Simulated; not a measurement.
# MgZnO2: balancing the decomposition

Method: DFT PBE, scalar-relativistic, plane waves, PAW. Settings: cutoff 420 eV, Γ-centred meshes spaced at most about 0.3 Å⁻¹ (2π included), Gaussian smearing. No spin polarisation.

Formation energies are uncorrected and refer to the elements' standard structures at the same level (O₂ as a molecule).

These are static total energies at zero pressure.

A trial structure of MgZnO2 (reached from: Mg and Zn ordered on rock salt sites; relaxed: space group P4/mmm (No. 123), a = 3.040 Å, c = 4.288 Å) has a formation energy of -1.984 eV/atom. At its composition the lowest mixture among the elements and 18 reference phases computed alike (known compounds that weren't computed, and may change it: Mg21Zn25, Mg4Zn7) consists of these:

| phase | source | ΔE_f (eV/atom) |
| --- | --- | --- |
| MgO (Fm-3m) | Materials Project | -2.685 |
| ZnO (P6_3mc) | Materials Project | -1.424 |

Task: Write the balanced decomposition and find its energy per atom, per formula unit and per mole of formula units.

Result: Balancing Mg, Zn and O gives MgZnO2 → MgO + ZnO. The left side holds 4 atoms, and the products take 2/4 (MgO) and 2/4 (ZnO) of them. The mixture therefore lies at 2/4 × (-2.685) + 2/4 × (-1.424) = -2.055 eV/atom. The reaction energy is -2.055 − (-1.984) = -0.071 eV/atom. Times 4 atoms that is -0.284 eV per MgZnO2, and times 96.485 it is -27 kJ per mole of MgZnO2. Decomposition is downhill, so the trial structure is unstable against this mixture.
